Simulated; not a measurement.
Zincblende CsI, relaxed with r2SCAN in a plane-wave code. It is cubic, F-43m (No. 216); conventional cell a = 8.742 Å, 83.51 Å³ an atom. Around Cs lie 4 I at 3.79 Å; around I lie 4 Cs at 3.79 Å.

The axes x, y and z are those of this cell:
```
Cs I
1.0
     0.00000    4.37102    4.37102
     4.37102    0.00000    4.37102
     4.37102    4.37102    0.00000
Cs I
1 1
Direct
  0.00000 0.00000 0.00000
  0.25000 0.25000 0.25000
```

Unstrained: PBE gives an indirect gap of 3.718 eV, from W to Γ; the least direct gap is 3.846 eV at Γ. The r2SCAN gap is indirect, 4.286 eV (W to Γ), below the direct gap of 4.411 eV at Γ. With HSE06 the valence top lies at W and the conduction bottom at Γ, 4.636 eV higher; the smallest vertical gap, at Γ, is 4.766 eV. Meshes: PBE 6×6×6, r2SCAN 6×6×6, HSE06 4×4×4. Strains are changes of length per length, and xy shears are angles. After each strain the atoms were relaxed again with r2SCAN within the symmetry that the strain leaves, so tilts or polar shifts that break it weren't tested; points keep the names that they have in the unstrained zone. No spin polarisation and no zero-point or thermal motion; the cell was built from a prototype and may be hypothetical.

Problem. Apply uniaxial +3.35 % along z, other directions held. How far does the gap move, against the unstrained cell?

Solution. HSE06: the gap goes from 4.636 to 4.587 eV (-0.049 eV); the edges move from W → Γ to X → Γ.

Problem. Apply isotropic -0.31 % on every length. How far does the gap move, against the unstrained cell?

Solution. PBE: the gap goes from 3.718 to 3.729 eV (+0.011 eV). r2SCAN: the gap goes from 4.286 to 4.293 eV (+0.007 eV). HSE06: the gap goes from 4.636 to 4.647 eV (+0.011 eV). The r2SCAN energy rises by 0.0 meV an atom.

Problem. Estimate what xy shear, engineering strain (angle) -1.13 % does to the gap.

Solution. HSE06: the gap goes from 4.636 to 4.633 eV (-0.003 eV); the edges move from W → Γ to X → Γ.

No spin-orbit coupling is included; it can move band edges with weight on the heavy atoms by tenths of an eV.

The meshes of the hybrids are coarse, so their gaps aren't converged to the digits shown.

Wall-clock times with 2 atoms in the input: PBE single point (2 runs), 1.5 to 8.9 s each; r2SCAN single point (2 runs), 3.2 to 18 s each; HSE06 single point (4 runs), 34 s to 5 min each. They ran on 2 to 4 threads (processor not recorded). Each time covers all that its run computed. The program was a development build.
